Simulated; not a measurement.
# ZrOs (element-swapped structure): how the settings move a single-point run, part 2 of 2

How sensitive is a single-point run of ZrOs (element-swapped structure) to its settings? A reference run comes first, then four runs with altered input.

Reference level DFT r2SCAN, plane waves, PAW, scalar-relativistic, no spin polarisation. Earlier steps stand in the parts before.

**5. Variant: dr2_threshold 1.0e-11, eigensolver.kind davidson, ecutwfc 200 eV**

input.yaml

```yaml
crystal:
  lattice:
    - [0.0, 2.48785108, 2.48785108]
    - [2.48785108, 0.0, 2.48785108]
    - [2.48785108, 2.48785108, 0.0]
  atoms:
    - { symbol: Zr, position: [0.0, 0.0, 0.0] }
    - { symbol: Os, position: [0.5, 0.5, 0.5] }
  symmetry: { tolerance: 0.0003 }
kpoints:
  mp_grid: { grid: [6, 6, 6], shift: [0, 0, 0] }
magnetization:
  spin_polarized: false
scf:
  occupations: { method: fermi_dirac }
  convergence: { dr2_threshold: 1.0e-11 }
  eigensolver: { kind: davidson }
hamiltonian:
  pseudopotentials: { kind: paw }
  xc: r2scan
basis:
  ecutwfc: "200 eV"
output:
  forces: true
  stress: true
  eigenvalues: true
```

On the command line:

```sh
dft run input.yaml --threads 1 --pin off --max-ram 2560MiB --backend cpu --events-out ev --progress --plain --runs-dir out
```

The program printed:

```text
Warning: basis.ecutwfc = 200 eV is below the records' recommended 500 eV, and the density's cutoff is lower with it unless basis.ecutrho_ratio is high enough to keep the records' density cutoff: compare with a run at a higher cutoff
Warning: RAYON_NUM_THREADS=1 ignored (pool sized by the plan → 1); use --threads N
[... 10 set-up lines as earlier in the session ...]
Crystal: 2 atoms, lattice volume = 30.797 Å³
Basis set: ecut = 200 eV, 181 PW (Γ), exchange–correlation on 72×72×72 points (64 copies of the dense FFT grid, shifted against one another)
Bands: 18, of which v1, the nominal top of the filled ones, is band 14 counted from 1 (13 counted from 0)
[... 2 set-up lines as earlier in the session ...]
k-points: 16 of 216
[... 10 set-up lines as earlier in the session ...]
SCF iter   1: F=—  HF=-15582.425508 eV  |F-HF|=—  |Δ(HF+E_count)|=         —  Δρ=8.18e-2  dr2=9.97e-1  dr2_τ=9.91e-1  ethr=1.77e-3  ⟨swp⟩=4.8  Hψ=1115  notcnv=0
preconditioner: auto → Kerker (q_TF=auto, 2.685 Å⁻¹)  [metal: Δε(μ)=0.107 eV  Ē_g=14.662 eV  σ=0.100 eV  W_gap=0.26  n_scr=14 (ndim 8)  ℏωp=28.4 eV  f_vac=0.000  D(μ)=1.08/eV (n_scr^D=8)]
SCF iter   2: F=—  HF=-15582.290388 eV  |F-HF|=—  |Δ(HF+E_count)|=   1.35e-1  Δρ=4.37e-2  dr2=2.42e-1  dr2_τ=2.77e-2  ethr=1.77e-3  ⟨swp⟩=3.0  Hψ=716  notcnv=0
iter 3 solved again at ethr=5.58e-5 eV; its pass at ethr=8.65e-4 eV (dr2=1.56e-2 eV) is discarded
SCF iter   3: F=—  HF=-15582.247158 eV  |F-HF|=—  |Δ(HF+E_count)|=   4.32e-2  Δρ=1.13e-2  dr2=1.54e-2  dr2_τ=1.39e-2  ethr=5.58e-5  ⟨swp⟩=2.9  Hψ=1148  notcnv=0
SCF iter   4: F=—  HF=-15582.247134 eV  |F-HF|=—  |Δ(HF+E_count)|=   2.39e-5  Δρ=1.25e-3  dr2=2.49e-4  dr2_τ=1.57e-5  ethr=5.49e-5  ⟨swp⟩=3.0  Hψ=664  notcnv=0
SCF iter   5: F=—  HF=-15582.247286 eV  |F-HF|=—  |Δ(HF+E_count)|=   1.52e-4  Δρ=1.87e-4  dr2=8.44e-6  dr2_τ=4.02e-7  ethr=8.91e-7  ⟨swp⟩=3.1  Hψ=588  notcnv=0
SCF iter   6: F=—  HF=-15582.247291 eV  |F-HF|=—  |Δ(HF+E_count)|=   4.40e-6  Δρ=6.14e-5  dr2=1.53e-6  dr2_τ=1.45e-7  ethr=3.01e-8  ⟨swp⟩=3.2  Hψ=659  notcnv=0
SCF iter   7: F=—  HF=-15582.247291 eV  |F-HF|=—  |Δ(HF+E_count)|=   1.54e-7  Δρ=1.19e-5  dr2=3.50e-8  dr2_τ=7.24e-10  ethr=5.47e-9  ⟨swp⟩=3.0  Hψ=583  notcnv=0
SCF iter   8: F=—  HF=-15582.247291 eV  |F-HF|=—  |Δ(HF+E_count)|=   9.98e-8  Δρ=3.48e-6  dr2=3.01e-9  dr2_τ=1.11e-10  ethr=1.25e-10  ⟨swp⟩=3.4  Hψ=641  notcnv=0
SCF iter   9: F=—  HF=-15582.247291 eV  |F-HF|=—  |Δ(HF+E_count)|=   7.96e-9  Δρ=8.50e-7  dr2=1.60e-10  dr2_τ=2.06e-11  ethr=1.08e-11  ⟨swp⟩=4.0  Hψ=696  notcnv=0
SCF iter  10: F=-15582.247291 eV  HF=-15582.247291 eV  |F-HF|=1.82e-12  |Δ(HF+E_count)|=  7.64e-11  Δρ=1.47e-7  dr2=2.60e-12  dr2_τ=7.03e-13  ethr=1.00e-12  ⟨swp⟩=3.1  Hψ=608  notcnv=0
the search or the solves at the SCF's close seem to have found levels that the self-consistency loop had missed (the run counts 1). By its estimate they hold under 1e-12 electrons; where the run keeps them, the occupations were computed again with them
SCF 1 converged in 10 iterations: F = -15582.247291 eV  dr2 = 2.60e-12
  Residual-converged pass: ⟨swp⟩=4.1  Hψ=793  notcnv=0  max |occ|·‖R‖ = 8.9e-9 eV (tolerance 1.0e-8 eV)  dr2=2.81e-12  dr2_τ=7.86e-13  dr2_onsite=1.68e-13  max |Δocc| = 1.2e-9
SCF converged after 10 iterations
Free energy (F): -15582.247291 eV
Harris-Foulkes:  -15582.247291 eV  (|F-HF|=1.82e-12)
Internal energy: -15582.218080 eV  (E = F + TS)
E sigma→0 (E₀):  -15582.232686 eV
Entropy (-TS):   -0.029211 eV (-14.605 meV/atom)
Fermi energy:    22.000841 eV
--- Per-component energies (eV) ---
  E_band       = -139.474285
  E_kinetic    = 920.107726
  E_local      = -1457.748203  (includes V_loc(G=0)·N_el)
  E_nonlocal   = 74.069781
  E_hartree    = 560.613676
  E_xc         = -414.389788
  E_vxc        = -534.668325  (∫ρ·V_xc dr)
  E_paw        = -12005.107586  (= ΣΔE_a)
  E_vpaw       = -294.232192  (= ΣTr[D̂ρ^β])
  E_aug_tail   = 0.003856  (compensation charges beyond the density's cutoff)
  E_vtau       = 31.765733  (kinetic-family band-sum trace: ∫τ·v_τ [+ j·A + Jᵃ·Aᵃ] dr)
  E_ewald      = -3259.217789
  E_core_change = -0.549754  (= ΣΔE_core)
  E_smearing   = -0.029211  (= −TS)
  E_closure    = 0.000000  (closes the sum)
  Σ components = -15582.247291   (vs F -15582.247291, Δ=0.00e0)
--- Forces (eV/Å), atoms counted from 1 ---
  atom   1  Zr    -0.00000000     0.00000000     0.00000000
  atom   2  Os     0.00000000    -0.00000000     0.00000000
  max |Σ_I F_I| component: 7.48e-29 eV/Å
--- Stress (GPa, compression-positive) ---
       45.284229       0.000000       0.000000
        0.000000      45.284229      -0.000000
        0.000000      -0.000000      45.284229
  P = ⅓ Tr σ = 45.2842 GPa (452.842 kbar)
--- Band table (eV; the first three rows and the last of 16) ---
  k-point 0: bands = ["-66.6400", "-27.8453", "-24.5228", "-24.5228", "-24.5228", "-4.9939", "-4.9939", "-4.9939", "14.3976", "17.1384", "17.1384", "17.6577", "17.6577", "17.6577", "29.1163", "29.1163", "29.1163", "30.0700"]
  k-point 1: bands = ["-66.6458", "-27.8845", "-24.7609", "-24.5774", "-24.5774", "-5.2036", "-5.0608", "-5.0608", "15.2689", "17.5886", "17.7466", "17.7466", "18.0866", "18.0866", "27.4635", "28.2402", "28.2402", "30.2164"]
  k-point 2: bands = ["-66.6466", "-27.9572", "-24.7096", "-24.6485", "-24.6485", "-5.5322", "-5.2013", "-5.2013", "17.3554", "18.0605", "19.3649", "19.3649", "19.4650", "19.4650", "24.9254", "25.3710", "25.3710", "27.2653"]
  k-point 15: bands = ["-66.6486", "-27.8416", "-24.9317", "-24.8797", "-24.6096", "-5.3329", "-5.2988", "-5.2341", "16.5986", "18.2804", "19.1181", "19.2920", "20.0421", "21.8658", "24.8381", "25.7047", "26.7209", "27.1723"]
```

Wall time 1.2 s (1 thread of Arm Neoverse V2, shared host); peak memory 0.28 GiB.

Changing the convergence setting, solver and cutoff moves the energy by +4.18 eV/atom, and the pressure goes from 63.6 to 45.3 GPa. The lower cutoff gives the higher energy: the smaller basis describes the state less well. The log warns that the cutoff is under what these potentials recommend, so the shift is basis error. These settings are too coarse to quote as the system's properties.

**6. Variant: starting moments, spin_polarized true**

input.yaml

```yaml
crystal:
  lattice:
    - [0.0, 2.48785108, 2.48785108]
    - [2.48785108, 0.0, 2.48785108]
    - [2.48785108, 2.48785108, 0.0]
  atoms:
    - { symbol: Zr, position: [0.0, 0.0, 0.0], spin: 2.0 }
    - { symbol: Os, position: [0.5, 0.5, 0.5], spin: 2.0 }
  symmetry: { tolerance: 0.0003 }
kpoints:
  mp_grid: { grid: [6, 6, 6], shift: [0, 0, 0] }
magnetization:
  spin_polarized: true
scf:
  occupations: { method: fermi_dirac }
hamiltonian:
  pseudopotentials: { kind: paw }
  xc: r2scan
basis:
  ecutwfc: 500
output:
  forces: true
  stress: true
  eigenvalues: true
  write_density: true
  write_potential: true
  elf: true
  volumetric_format: npy
```

On the command line:

```sh
dft run input.yaml --threads 1 --pin off --max-ram 2560MiB --backend cpu --events-out ev --progress --plain --runs-dir out
```

The program printed:

```text
Warning: RAYON_NUM_THREADS=1 ignored (pool sized by the plan → 1); use --threads N
[... 10 set-up lines as earlier in the session ...]
Crystal: 2 atoms, lattice volume = 30.797 Å³
Basis set: ecut = 500 eV, 749 PW (Γ), exchange–correlation on 108×108×108 points (64 copies of the dense FFT grid, shifted against one another)
Bands: 20, of which v1, the nominal top of the filled ones, is band 14 counted from 1 (13 counted from 0)
[... 2 set-up lines as earlier in the session ...]
Magnetic group: BNS 225.116 (UNI 1618), of the structure as read, at distance tolerance 9.4e-4 Å
k-points: 16 of 216
[... 7 set-up lines as earlier in the session ...]
Initial density: superposition of atomic densities (chi_scale 0.1, normalization cell, long waves kept (reshape's long-wave potential 0.00 eV rms))
Starting moments: Σ|m| = 4 μB on 2 of 2 sites
[... 2 set-up lines as earlier in the session ...]
SCF iter   1: F=—  HF=-15586.368595 eV  |F-HF|=—  |Δ(HF+E_count)|=         —  Δρ=6.44e-2 (↑6.44e-2 ↓5.51e-2)  dr2=1.58e0  dr2_τ=1.32e-1  dr2_m=6.97e-1  M=1.485 μB ∫|m|=1.488 μB  β_m=0.48  ethr=3.10e-3  ⟨swp⟩=4.8  Hψ=2682  notcnv=0
Mixer restart at iter 1: flushing history
preconditioner: auto → Kerker (q_TF=auto, 2.685 Å⁻¹)  [metal: Δε(μ)=0.021 eV  Ē_g=8.051 eV  σ=0.100 eV  W_gap=0.05  n_scr=14 (ndim 8)  ℏωp=23.2 eV  f_vac=0.000  D(μ)=1.66/eV (n_scr^D=14)]
spin=Collinear: Kerker preconditioning applied to the charge; magnetization (m = ρ↑ − ρ↓) channel mixes plain (no charge-response kernel on spin).
SCF iter   2: F=—  HF=-15587.740273 eV  |F-HF|=—  |Δ(HF+E_count)|=    1.37e0  Δρ=4.01e-2 (↑4.01e-2 ↓3.63e-2)  dr2=4.75e-1  dr2_τ=7.43e-3  dr2_m=2.97e-1  M=1.150 μB ∫|m|=1.156 μB  β_m=0.60  ethr=3.10e-3  ⟨swp⟩=2.1  Hψ=1091  notcnv=0  defer=22  κ⁻¹=1.0e0(r=1)
SCF iter   3: F=—  HF=-15589.506841 eV  |F-HF|=—  |Δ(HF+E_count)|=    1.77e0  Δρ=1.36e-2 (↑1.04e-2 ↓1.36e-2)  dr2=4.19e-2  dr2_τ=8.21e-4  dr2_m=2.14e-2  M=0.705 μB ∫|m|=0.757 μB  β_m=0.83  ethr=1.69e-3  ⟨swp⟩=2.1  Hψ=978  notcnv=0  defer=22  κ⁻¹=7.8e-2(r=2)
SCF iter   4: F=—  HF=-15590.337190 eV  |F-HF|=—  |Δ(HF+E_count)|=         —  Δρ=3.08e-2 (↑3.08e-2 ↓2.64e-2)  dr2=2.90e-2  dr2_τ=4.17e-2  dr2_m=2.20e-1  M=-0.163 μB ∫|m|=0.163 μB  β_m=1.00  ethr=1.50e-4  ⟨swp⟩=1.0  Hψ=760  notcnv=0  defer=22
Mixer restart at iter 4: flushing history
SCF iter   5: F=—  HF=-15590.464672 eV  |F-HF|=—  |Δ(HF+E_count)|=   1.27e-1  Δρ=1.45e-2 (↑1.45e-2 ↓9.87e-3)  dr2=2.79e-1  dr2_τ=9.98e-3  dr2_m=4.37e-3  M=-0.011 μB ∫|m|=0.027 μB  β_m=0.32  ethr=1.79e-4  ⟨swp⟩=2.5  Hψ=1231  notcnv=0  defer=26
SCF iter   6: F=—  HF=-15590.532166 eV  |F-HF|=—  |Δ(HF+E_count)|=   6.75e-2  Δρ=1.09e-2 (↑1.09e-2 ↓7.86e-3)  dr2=1.70e-1  dr2_τ=4.87e-4  dr2_m=2.18e-3  M=-0.007 μB ∫|m|=0.027 μB  β_m=0.30  ethr=1.79e-4  ⟨swp⟩=1.9  Hψ=963  notcnv=0  defer=25  κ⁻¹=1.0e0(r=1)
SCF iter   7: F=—  HF=-15590.602463 eV  |F-HF|=—  |Δ(HF+E_count)|=   7.03e-2  Δρ=4.41e-3 (↑4.41e-3 ↓4.26e-3)  dr2=3.31e-2  dr2_τ=1.35e-4  dr2_m=7.90e-5  M=0.003 μB ∫|m|=0.021 μB  β_m=0.40  ethr=1.79e-4  ⟨swp⟩=2.0  Hψ=1200  notcnv=0  defer=26  κ⁻¹=1.3e-1(r=2)
SCF iter   8: F=—  HF=-15590.591571 eV  |F-HF|=—  |Δ(HF+E_count)|=   1.09e-2  Δρ=2.78e-3 (↑2.78e-3 ↓2.43e-3)  dr2=4.10e-3  dr2_τ=1.39e-4  dr2_m=1.37e-4  M=0.007 μB ∫|m|=0.015 μB  β_m=0.32  ethr=1.18e-4  ⟨swp⟩=2.1  Hψ=1068  notcnv=0  defer=26  κ⁻¹=4.1e-3(r=3)
SCF iter   9: F=—  HF=-15590.600396 eV  |F-HF|=—  |Δ(HF+E_count)|=   8.82e-3  Δρ=6.62e-4 (↑6.62e-4 ↓6.22e-4)  dr2=3.89e-4  dr2_τ=6.66e-6  dr2_m=1.65e-5  M=0.000 μB ∫|m|=0.006 μB  β_m=0.30  ethr=1.46e-5  ⟨swp⟩=2.0  Hψ=1082  notcnv=0  defer=26  κ⁻¹=5.2e-5(r=4)
SCF iter  10: F=—  HF=-15590.600909 eV  |F-HF|=—  |Δ(HF+E_count)|=   5.13e-4  Δρ=4.49e-4 (↑4.49e-4 ↓4.06e-4)  dr2=1.75e-4  dr2_τ=2.38e-6  dr2_m=9.84e-6  M=0.000 μB ∫|m|=0.005 μB  β_m=0.53  ethr=1.39e-6  ⟨swp⟩=2.1  Hψ=862  notcnv=0  defer=26  κ⁻¹=4.7e-5(r=5)
SCF iter  11: F=—  HF=-15590.600995 eV  |F-HF|=—  |Δ(HF+E_count)|=   8.55e-5  Δρ=1.59e-4 (↑1.49e-4 ↓1.59e-4)  dr2=1.99e-5  dr2_τ=3.54e-7  dr2_m=5.20e-7  M=0.001 μB ∫|m|=0.003 μB  β_m=0.46  ethr=6.24e-7  ⟨swp⟩=2.0  Hψ=968  notcnv=0  defer=26  κ⁻¹=3.0e-5(r=6)
SCF iter  12: F=—  HF=-15590.601050 eV  |F-HF|=—  |Δ(HF+E_count)|=   5.52e-5  Δρ=1.24e-4 (↑1.13e-4 ↓1.24e-4)  dr2=8.32e-6  dr2_τ=2.67e-7  dr2_m=9.42e-7  M=0.001 μB ∫|m|=0.002 μB  β_m=0.37  ethr=7.11e-8  ⟨swp⟩=2.0  Hψ=842  notcnv=0  defer=26  κ⁻¹=1.2e-5(r=7)
SCF iter  13: F=—  HF=-15590.601080 eV  |F-HF|=—  |Δ(HF+E_count)|=   2.98e-5  Δρ=5.62e-5 (↑5.62e-5 ↓4.44e-5)  dr2=6.38e-7  dr2_τ=1.97e-8  dr2_m=4.49e-7  M=0.000 μB ∫|m|=0.001 μB  β_m=0.39  ethr=2.97e-8  ⟨swp⟩=2.0  Hψ=1101  notcnv=0  defer=26  κ⁻¹=1.3e-6(r=8)
SCF iter  14: F=—  HF=-15590.601083 eV  |F-HF|=—  |Δ(HF+E_count)|=   3.18e-6  Δρ=3.10e-5 (↑3.10e-5 ↓2.50e-5)  dr2=2.43e-7  dr2_τ=6.02e-9  dr2_m=1.10e-7  M=0.000 μB ∫|m|=0.000 μB  β_m=0.42  ethr=2.28e-9  ⟨swp⟩=2.4  Hψ=964  notcnv=0  defer=26  κ⁻¹=9.4e-7(r=8)
SCF iter  15: F=—  HF=-15590.601084 eV  |F-HF|=—  |Δ(HF+E_count)|=   1.28e-6  Δρ=8.20e-6 (↑8.20e-6 ↓7.81e-6)  dr2=2.18e-8  dr2_τ=6.19e-10  dr2_m=6.36e-9  M=-0.000 μB ∫|m|=0.000 μB  β_m=0.48  ethr=8.67e-10  ⟨swp⟩=2.1  Hψ=1080  notcnv=0  defer=26  κ⁻¹=8.8e-8(r=8)
SCF iter  16: F=—  HF=-15590.601084 eV  |F-HF|=—  |Δ(HF+E_count)|=   8.60e-8  Δρ=4.15e-6 (↑3.71e-6 ↓4.15e-6)  dr2=4.91e-9  dr2_τ=1.87e-10  dr2_m=1.98e-9  M=-0.000 μB ∫|m|=0.000 μB  β_m=0.30  ethr=7.79e-11  ⟨swp⟩=2.0  Hψ=929  notcnv=0  defer=26  κ⁻¹=3.3e-7(r=8)
SCF iter  17: F=—  HF=-15590.601084 eV  |F-HF|=—  |Δ(HF+E_count)|=   1.66e-8  Δρ=1.87e-6 (↑1.61e-6 ↓1.87e-6)  dr2=4.84e-10  dr2_τ=2.08e-11  dr2_m=6.35e-10  M=-0.000 μB ∫|m|=0.000 μB  β_m=0.32  ethr=1.75e-11  ⟨swp⟩=2.0  Hψ=961  notcnv=0  defer=26  κ⁻¹=9.3e-7(r=8)
SCF iter  18: F=—  HF=-15590.601084 eV  |F-HF|=—  |Δ(HF+E_count)|=   1.49e-9  Δρ=1.03e-6 (↑7.85e-7 ↓1.03e-6)  dr2=3.26e-10  dr2_τ=1.38e-11  dr2_m=1.50e-10  M=-0.000 μB ∫|m|=0.000 μB  β_m=0.80  ethr=1.73e-12  ⟨swp⟩=2.0  Hψ=1029  notcnv=0  defer=26  κ⁻¹=7.3e-7(r=8)
SCF iter  19: F=-15590.601084 eV  HF=-15590.601084 eV  |F-HF|=1.49e-10  |Δ(HF+E_count)|=   1.79e-9  Δρ=4.91e-7 (↑4.91e-7 ↓2.00e-7)  dr2=2.05e-10  dr2_τ=5.94e-12  dr2_m=1.15e-11  M=-0.000 μB ∫|m|=0.000 μB  ethr=1.16e-12  ⟨swp⟩=7.9  Hψ=3378  notcnv=0
SCF 1 converged in 19 iterations: F = -15590.601084 eV  dr2 = 2.05e-10
WARN: the starting moments were not kept: the SCF closed with an absolute magnetisation of 2.0e-5 μB, where they sum to 4 μB in size (2 sites). That is at most 0.1 of that sum. Measured as dr2_m measures the in/out step, that magnetisation stands 8.6e-11 eV from none, at or under the dr2_threshold of 1.0e-7 eV: it is no larger than a step whose dr2_m would equal this threshold. The system may hold no moment; this SCF shows only that its start led to no more than that. To try another start: raise the starting moments (crystal.atoms[].spin, magnetization.per_species, magnetization.initial_magnetization, or on a non-collinear deck that types none of these the spinor_matrix: blocks that start its atoms; where the total moment is fixed, keep their sum and leave initial_magnetization as it is; typed ones take the place of any that the run laid by itself, positive ones on a crystal's lanthanoids without a Hubbard term where scf.initial_density.shell_occupations: [] is typed) or, if the notice of its spin-set hold's release reads "site moments contracting" or "site moments show no strong build", lengthen the hold (scf.mixing.spin_hold: { on: { confirm: 4 } }). Each may lead to a state that holds a moment. A second SCF, from the converged charge density, with the starting moments and any scf.initial_density.shell_occupations laid on it anew, would have followed, and was not run: the deck does not ask for one (magnetization.retry_lost_moments is false, the default). To let it run, set magnetization.retry_lost_moments: true and run the deck again, where that key's refused combinations let it; where memory then withholds it, that run's warning says so.
this state was not tested for a lower state beside it, because the mixer in use, unlike msr1, does not test its closes by its own steps (another_mixer; see scf.mixing.algorithm and scf.lower_state_search)
SCF converged after 19 iterations
Magnetization: -0.0000 μB (14.0000 up, 14.0000 down)
Absolute magnetization: 0.0000 μB (∫|ρ↑−ρ↓|, with the PAW one-centre terms)
Spin contamination: 0.0000 ħ² per cell (⟨S²⟩ above its minimum at these occupations)
Per-site moments (μB) at R_I (Å): [(2.725696645266817e-6, 1.0262385705000001), (-1.2493279854365681e-5, 1.0262385705000001)]
Free energy (F): -15590.601084 eV
Harris-Foulkes:  -15590.601084 eV  (|F-HF|=1.49e-10)
Internal energy: -15590.563541 eV  (E = F + TS)
E sigma→0 (E₀):  -15590.582313 eV
Entropy (-TS):   -0.037543 eV (-18.772 meV/atom)
Fermi energy:    22.018645 eV
--- Per-component energies (eV) ---
  E_band       = -128.847272
  E_kinetic    = 921.712156
  E_local      = -1485.970681  (includes V_loc(G=0)·N_el)
  E_nonlocal   = 82.840837
  E_hartree    = 579.230123
  E_xc         = -415.445635
  E_vxc        = -535.888528  (∫ρ·V_xc dr)
  E_paw        = -12013.162654  (= ΣΔE_a)
  E_vpaw       = -301.913482  (= ΣTr[D̂ρ^β])
  E_aug_tail   = -0.000144  (compensation charges beyond the density's cutoff)
  E_vtau       = 31.912640  (kinetic-family band-sum trace: ∫τ·v_τ [+ j·A + Jᵃ·Aᵃ] dr)
  E_ewald      = -3259.217789
  E_core_change = -0.549754  (= ΣΔE_core)
  E_smearing   = -0.037543  (= −TS)
  E_closure    = -0.000000  (closes the sum)
  Σ components = -15590.601084   (vs F -15590.601084, Δ=0.00e0)
--- Forces (eV/Å), atoms counted from 1 ---
  atom   1  Zr    -0.00000000     0.00000000     0.00000000
  atom   2  Os     0.00000000     0.00000000     0.00000000
  max |Σ_I F_I| component: 3.38e-29 eV/Å
--- Stress (GPa, compression-positive) ---
       63.646288       0.000000      -0.000000
       -0.000000      63.646288       0.000000
       -0.000000       0.000000      63.646288
  P = ⅓ Tr σ = 63.6463 GPa (636.463 kbar)
--- Band table (eV; the first three rows and the last of 32) ---
  k-point 0 ↑: bands = ["-64.7106", "-27.5254", "-23.7977", "-23.7977", "-23.7977", "-4.8355", "-4.8355", "-4.8355", "14.3716", "17.0796", "17.0796", "17.4666", "17.4666", "17.4666", "28.8860", "28.8860", "28.8860", "29.7439", "32.4902", "32.4902"]
  k-point 1 ↑: bands = ["-64.7097", "-27.5546", "-23.7988", "-23.7988", "-23.7578", "-5.0028", "-4.9021", "-4.9021", "15.2346", "17.5119", "17.6982", "17.6982", "17.9799", "17.9799", "27.4428", "27.9899", "27.9899", "30.0742", "30.0742", "31.2786"]
  k-point 2 ↑: bands = ["-64.7080", "-27.6113", "-23.8010", "-23.8010", "-23.6795", "-5.3216", "-5.0324", "-5.0324", "17.2967", "17.9173", "19.2893", "19.2893", "19.4663", "19.4663", "24.8811", "25.3029", "25.3029", "27.2119", "27.2119", "31.0535"]
  k-point 15 ↓: bands = ["-64.7061", "-27.5073", "-23.8886", "-23.8576", "-23.7679", "-5.1300", "-5.1187", "-5.0166", "16.5066", "18.2800", "19.1444", "19.2672", "20.0857", "22.0226", "24.6963", "25.6272", "26.7445", "27.0594", "27.9021", "29.3892"]
```

It took 7 s on 1 thread of Arm Neoverse V2, shared host; peak memory 0.39 GiB.

With the changed spin polarisation the energy stays within 0.5 meV/atom: no moment survives, so both runs end on the same non-magnetic state.

**7. Side by side**

The summary covers parts 1 to 2.

| run | ending | energy change | pressure (GPa) | gap (eV) | force (eV/Å) | cycles | time |
| --- | --- | --- | --- | --- | --- | --- | --- |
| reference | converged | 0 | 63.6 | 0.05 | 0.00 | 7 | 2.2 s |
| 1: mp_grid.shift [0.5, 0.5, 0.5], eigensolver.kind davidson, basis.precision f64 | converged | -1.7 meV/atom | 63.4 | 0.04 | 0.00 | 7 | 3.6 s |
| 2: lower_state_search standard | converged | 0.0 meV/atom | 63.6 | 0.05 | 0.00 | 7 | 2.5 s |
| 3: dr2_threshold 1.0e-11, eigensolver.kind davidson, ecutwfc 200 eV | converged | +4.18 eV/atom | 45.3 | 0.04 | 0.00 | 10 | 1.2 s |
| 4: starting moments, spin_polarized true | converged | 0.0 meV/atom | 63.6 | 0.05 | 0.00 | 19 | 7 s |

Times don't compare one to one where runs were asked for different outputs or read a saved state (see the inputs); cycles may leave out searches for a lower state.

Residual by cycle in the longest SCF loop of each run; runs are numbered as in the table. The quantity is the density residual dr2, in eV.

| cycle | reference | run 1 | run 2 | run 3 | run 4 |
| --- | --- | --- | --- | --- | --- |
| 1 | 0.249 | 0.236 | 0.249 | 0.997 | 1.58 |
| 3 | 0.00108 | 0.00123 | 0.00108 | 0.0154 | 0.0419 |
| 4 | 1.0e-4 | 1.4e-4 | 1.0e-4 | 2.5e-4 | 0.029 |
| 6 | 1.1e-6 | 3.4e-6 | 1.1e-6 | 1.5e-6 | 0.17 |
| 8 | - | - | - | 3.0e-9 | 0.0041 |
| 9 | - | - | - | 1.6e-10 | 3.9e-4 |
| 11 | - | - | - | - | 2.0e-5 |
| 12 | - | - | - | - | 8.3e-6 |
| 14 | - | - | - | - | 2.4e-7 |
| 16 | - | - | - | - | 4.9e-9 |
| 17 | - | - | - | - | 4.8e-10 |
| 19 | - | - | - | - | 2.0e-10 |

Of the converged runs whose energies compare with the reference's, «dr2_threshold 1.0e-11, eigensolver.kind davidson, ecutwfc 200 eV» moves the energy most (+4.18 eV/atom). Run 3 ran under the cutoff that the potentials recommend, as the log warns, so basis error is mixed into its values. The structure is not at rest: the sound run finds 64 GPa, so these are no properties of the relaxed crystal.  The gap of the reference lacks spin-orbit coupling, though the cell holds Os.

Caveats on the reference run: its mesh is coarse for a cell with so small a gap or none; the structure is made up and not relaxed.
